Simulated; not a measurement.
# Sr2BIN2: I-127 nuclear quadrupole resonance

Cell: a structure deposited in the COD whose atoms were relaxed with PBE, the cell held.

```cif
data_Sr2BIN2
_symmetry_space_group_name_H-M 'P2_1/m'
_symmetry_Int_Tables_number 11
_cell_length_a 10.2840
_cell_length_b 4.2240
_cell_length_c 13.2460
_cell_angle_alpha 90.000
_cell_angle_beta 90.870
_cell_angle_gamma 90.000
loop_
_atom_site_label
_atom_site_type_symbol
_atom_site_symmetry_multiplicity
_atom_site_Wyckoff_symbol
_atom_site_fract_x
_atom_site_fract_y
_atom_site_fract_z
Sr1 Sr 2 e 0.6037 0.2500 0.8260
Sr3 Sr 2 e 0.0765 0.2500 0.9035
Sr5 Sr 2 e 0.1947 0.2500 0.3848
Sr7 Sr 2 e 0.6499 0.2500 0.3690
B9 B 2 e 0.5826 0.2500 0.6041
B11 B 2 e 0.1612 0.2500 0.1475
I13 I 2 e 0.6525 0.2500 0.0950
I15 I 2 e 0.0780 0.2500 0.6418
N17 N 2 e 0.6959 0.2500 0.5542
N19 N 2 e 0.2702 0.2500 0.2058
N21 N 2 e 0.4755 0.2500 0.6613
N23 N 2 e 0.0520 0.2500 0.0906
```

One atom of each set is listed.

All values are calculated (DFT, r2SCAN, plane waves and PAW, scalar-relativistic, 500 eV cutoff, Γ-centred 3×7×2 k-points, Fermi–Dirac smearing 0.02 eV), not measured.

I-127: I = 5/2, Q = -688.2 mb (year-2017 value). Static lattice, zero field.

Sites with a gradient: I13 (2 atoms; 6 Sr at 3.50–3.63 Å); I15 (2 atoms; 6 Sr at 3.47–3.63 Å).

Question: The simulated spectrum has lines at 17.4, 21.0, 26.7, 33.6, 47.7 MHz. Sort them into the sets that belong together, and say which site each set most likely comes from.

Answer: For I = 5/2 and η = 0 the lines are 3|C_Q|/20 and twice that; η pulls their ratio below 2. At large η the states mix, and weaker lines appear at sums of the main ones; lines under 5 % of the strongest are left out. I13: 17.4, 33.6 MHz (|C_Q| = 113 MHz, η = 0.17). I15: 21.0, 26.7, 47.7 MHz (|C_Q| = 96.4 MHz, η = 0.72).

The sites follow from the calculation. Like point charges on the first shell alone (each adding as 1/d³) would put I15 above I13: the covalent part of each bond and the atoms beyond the first shell count as well.

The largest force is 0.4 eV/Å, so the atoms aren't at the calculated equilibrium and relaxing them would move these values. Without spin–orbit coupling the gradients at and beside I can be off by some per cent, at some sites by more. With these PAW files V_zz is typically within 2 to 3 % of all-electron values, but misses above 10 % occur on I.

The run behind this (24 atoms in its input) took 3.8 min of wall time on one thread of Arm Neoverse V2. Launch command: `dft run input.yaml --threads 1 --pin off --max-ram 3072MiB --backend cpu --events-out ev --progress --plain --runs-dir out`. The host was shared, and the program was a development build.
